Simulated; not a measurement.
All numbers below come from DFT PBE, scalar-relativistic, plane waves, PAW. All cells share a 420 eV cutoff and Γ-centred k meshes spaced about 0.3 Å⁻¹ or finer (0.25 for metals, 2π included). No spin polarisation.

Temperature and zero-point effects are left out.

Compare these two cells of Zr₂OF₂, each relaxed at this level.

1.

```
Zr O F
1.0
     3.08837    0.00000    0.00000
    -1.54418    2.67461    0.00000
     0.00000    0.00000    9.27822
Zr O F
2 1 2
Direct
  0.33333 0.66667 0.16170
  0.66667 0.33333 0.83830
  0.00000 0.00000 0.00000
  0.00000 0.00000 0.68798
  0.00000 0.00000 0.31202
```

2.

```
Zr O F
1.0
     3.47545    0.00000    0.00000
    -1.73772    3.00982    0.00000
     0.00000    0.00000    7.57610
Zr O F
2 1 2
Cartesian
  0.0000 0.0000 1.3260
  0.0000 2.0065 3.8436
  0.0000 2.0065 1.7365
  1.7377 1.0033 0.1380
  0.0000 0.0000 5.1535
```

Question: Which is lower in energy, and by how much?

Answer: Cell 2 is lower, by 119 meV/atom. Cell 1 has space group P-3m1 (No. 164), 15.3 Å³/atom and a gap of 0.66 eV on its mesh; cell 2 has space group P3m1 (No. 156), 15.8 Å³/atom and no gap. Counting F or O atoms around Zr (for each partner element, those within 1.25 times its shortest distance or 1.15 times the sum of covalent radii, where it is the nearest in units of that sum or under 1.3; a plus sign parts groups by distance over the sum of covalent radii; a slash parts the counts of unlike sites), cell 1 has Zr 6 and cell 2 has Zr 1+3/3+3. In cell 1, Zr has 3 F at 2.26 Å, 3 O at 2.33 Å and 6 Zr at 3.09 Å; O is surrounded by 6 Zr at 2.33 Å; F has 3 Zr at 2.26 Å. In cell 2, Zr on its first site has 3 O at 2.05 Å, 3 F at 2.33 Å and 3 Zr at 3.22 Å; O is surrounded by 4 Zr at 2.05–2.11 Å and 3 F at 2.57 Å; around F on its first site lie 3 Zr at 2.33 Å and 3 O at 2.57 Å; 2 more sites not described. Both come from trial cells of a structure search.

No dispersion correction is applied, so the spacing and binding between layers, chains or molecules are poorly described (P-3m1, P3m1), and this can change margins and order among such cells. Kohn–Sham gaps at this level usually fall short of measured ones. The zero gap of P3m1 may come from the functional, which often closes small gaps, or the cell may be a true semimetal. Trial moments fell under 0.15 μB along the way in P3m1; another start might hold them. With atoms moved at random, cell 2 came back. Cell 1 had no clear such test and can be a saddle point.

Wall times, where recorded: PBE single point (5 atoms), 11 s on one thread; PBE cell relaxation (2 runs, 5 atoms), 92 s to 2 min each on one thread; PBE phonon run, 4.3 min on 3 threads. They ran on Intel Xeon Platinum 8259CL (Skylake/Cascade Lake). Launch command of the longest: `dft run input.yaml --threads 3 --pin off --max-ram 7680MiB --backend cpu --events-out ev --progress --plain --runs-dir out`. This isn't a like-for-like benchmark. The hosts were shared, so the times are rough. The program was a development build.
